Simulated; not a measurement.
Theory: DFT PBE, scalar-relativistic, plane waves, PAW. Cutoff 420 eV, Γ-centred meshes of about 0.25 Å⁻¹ or finer for metals and 0.3 Å⁻¹ for insulators (2π included), Gaussian smearing. No spin polarisation.

A search over trial structures of Rb3Zn2 gave this relaxed cell.

```cif
data_structure
_symmetry_space_group_name_H-M 'P 1'
_symmetry_Int_Tables_number 1
_cell_length_a 9.3745
_cell_length_b 9.3745
_cell_length_c 9.3745
_cell_angle_alpha 57.607
_cell_angle_beta 57.607
_cell_angle_gamma 57.607
_cell_volume 550.51
loop_
_atom_site_label
_atom_site_type_symbol
_atom_site_fract_x
_atom_site_fract_y
_atom_site_fract_z
_atom_site_occupancy
Rb1 Rb 0.13190 0.36810 0.75000 1
Rb2 Rb 0.36810 0.75000 0.13190 1
Rb3 Rb 0.75000 0.13190 0.36810 1
Rb4 Rb 0.63190 0.25000 0.86810 1
Rb5 Rb 0.25000 0.86810 0.63190 1
Rb6 Rb 0.86810 0.63190 0.25000 1
Zn1 Zn 0.80534 0.80534 0.80534 1
Zn2 Zn 0.30534 0.30534 0.30534 1
Zn3 Zn 0.19466 0.19466 0.19466 1
Zn4 Zn 0.69466 0.69466 0.69466 1
```

Q: Does it survive phonon and random-displacement tests?

A: As far as tested, yes. The phonons at Γ show no imaginary mode. (Phonon run: 6×6×6 k mesh, Gaussian smearing of 0.10 eV.) After random moves of the atoms it relaxes back. Other q points weren't tested. The optical modes at Γ run from 23 to 135 cm⁻¹. Around Rb lie 4 Zn at 3.68–3.84 Å and 8 Rb at 4.81–4.88 Å; Zn is surrounded by 1 Zn at 2.59 Å and 6 Rb at 3.68–3.84 Å.

Phonons of metals hang on the k mesh and the smearing.

Wall-clock times, where recorded: PBE cell relaxation (10 atoms), 9 min on one thread; PBE phonon run, 24 min on 3 threads. They ran on Arm Neoverse V1. Launch command of the longer: `dft run input.yaml --threads 3 --pin off --max-ram 7680MiB --backend cpu --events-out ev --progress --plain --runs-dir out`. Each time covers all that its run computed. The hosts were shared, and the program was a development build.
